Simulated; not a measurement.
# A Na vacancy next to a F vacancy in rocksalt NaF, 62 atoms, charge 0

All numbers come from an electronic-structure code (PAW, plane waves, no spin–orbit coupling) at the single k point (¼, ¼, ¼) without its symmetry partners. The atoms were relaxed with PBEsol in a fixed cell; other functionals are single points on those atoms unless said otherwise. The valence top and gap of the host come from its small cell on a dense mesh, with the band extrema sought between the mesh points, lined up by the mean potential, PBEsol gap 6.20 eV, HSE06 gap 8.50 eV.

Cell: a = 9.260 Å, b = 9.260 Å, c = 9.260 Å, α = 90.00°, β = 90.00°, γ = 90.00°.

Nearest atoms after relaxation, from the placed atom (for vacancies from the middle of the vacant sites): F at 2.68 Å, F at 2.68 Å, F at 2.68 Å, F at 2.68 Å, Na at 2.69 Å, Na at 2.70 Å, Na at 2.70 Å, Na at 2.70 Å.

Chemical potentials μ are those of reference phases of the elements at zero temperature by the same functional (the usual solids, diamond for C, grey Sn, and the molecules H2, N2, O2, F2, Cl2, Br2 and S8).

```csv
functional,E(defect) − E(host) − Σ nμ + q·E_VBM (eV),monopole (eV),alignment (eV),formation energy at E_F = VBM (eV),moment (μB),"wall time, shared host"
PBEsol,6.98,0.00,0.00,6.98,0 (no spin),26 s on 7 threads of Neoverse-V2 (relaxation)
```

(1) Estimate the formation energy and moment that HSE06 gives on these atoms.

HSE06 one-electron levels near the gap (the ten most localised at most), from the host's valence top:

| level (eV) | spin | filling | atoms sharing it | element of the atom with most weight |
| --- | --- | --- | --- | --- |
| -0.11 | both | 2.00 | 8.8 | F |
| -0.08 | both | 2.00 | 11.1 | F |
| -0.05 | both | 2.00 | 9.9 | F |
| -0.05 | both | 2.00 | 10.3 | F |
| -0.04 | both | 2.00 | 10.7 | F |
| 0.01 | both | 2.00 | 8.6 | F |
| 0.08 | both | 2.00 | 6.7 | F |
| 0.12 | both | 2.00 | 8.1 | F |
| 0.13 | both | 2.00 | 4.0 | F |
| 0.19 | both | 2.00 | 6.4 | F |

All elements are taken at their own reference at once; growth conditions shift these energies, within the limits that competing phases set.

One k point and a cell of this size can leave errors of several tenths of an eV in such numbers.

## Answers

(1) 7.23 eV at E_F = VBM, moment 0 (no spin).
